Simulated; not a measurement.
All numbers below come from DFT PBE, scalar-relativistic, plane waves, PAW, and for the lanthanide a 4f-in-core norm-conserving potential. Cutoff 690 eV, Γ-centred meshes of about 0.25 Å⁻¹ or finer for metals and 0.3 Å⁻¹ for insulators (2π included), Gaussian smearing. Collinear spin where magnetic atoms keep a moment.

These are static total energies at zero pressure.

Two forms of Ho4Ti were relaxed alike.

A. (no moments) Space group Pm-3m (No. 221), cubic, a = 5.368 Å. Around Ho on a site of symmetry 4/mmm lie 2 Ti at 2.68 Å and 12 Ho at 3.80 Å; Ho on a site of symmetry m-3m has 12 Ho at 3.80 Å; Ti has 6 Ho at 2.68 Å.

B. (ferromagnetic moments up to 0.8 μB) Space group I4/mmm (No. 139), tetragonal, a = 5.395 Å, c = 10.307 Å. Ho on a site of symmetry mmm is surrounded by 2 Ti at 2.70 Å, 4 Ho at 3.51 Å and 8 Ho at 3.81–3.96 Å; Ho on a site of symmetry 4mm has 1 Ti at 2.90 Å, 4 Ho at 3.51 Å and 8 Ho at 3.87–3.96 Å; Ti has 4 Ho at 2.70 Å and 2 Ho at 2.90 Å.

Problem. Which would you expect to be lower, and how large is the difference?

Solution. B is lower, by 100 meV/atom. A has space group Pm-3m (No. 221), 30.9 Å³/atom and no gap on its mesh; B has space group I4/mmm (No. 139), 30.0 Å³/atom and no gap. Counting all near atoms (those within 1.25 times the shortest distance at each site; a plus sign parts nearer from farther groups; a slash parts the counts of unlike sites), A has Ho 2/12+8, Ti 6 and B has Ho 2/1+4, Ti 6. Their magnetic states differ too, which can make part of the margin. The denser one is the lower, and pressure would at first widen the difference. Even the lower one lies +0.38 eV/atom against the reference forms of the elements (uncorrected), so neither is stable at this level. Both come from trial cells of a structure search, whose lowest cell (I4/mmm, 29.3 Å³/atom) lies 71 meV/atom below the lower of the two.

Another magnetic order may lie lower. Trial moments fell under 0.15 μB along the way in Pm-3m; another start might hold them. Cells relaxed within their symmetry can be saddle points. Some candidate types were left out of the draw beforehand, so a known form may be missing.

The lanthanide is trivalent by construction, without f bands, f moments or other valences.

Wall time of the runs with 5 atoms in the input, where recorded: PBE single point, 29 s; PBE cell relaxation (3 runs), 3.5 to 18 min each. They ran on one thread of AMD EPYC 7R43 (Zen 3). Launch command: `dft run input.yaml --threads 1 --pin off --max-ram 2816MiB --backend cpu --events-out ev --progress --plain --runs-dir out`. Each time covers all that its run computed. The hosts were shared, so the times are rough. The program was a development build.
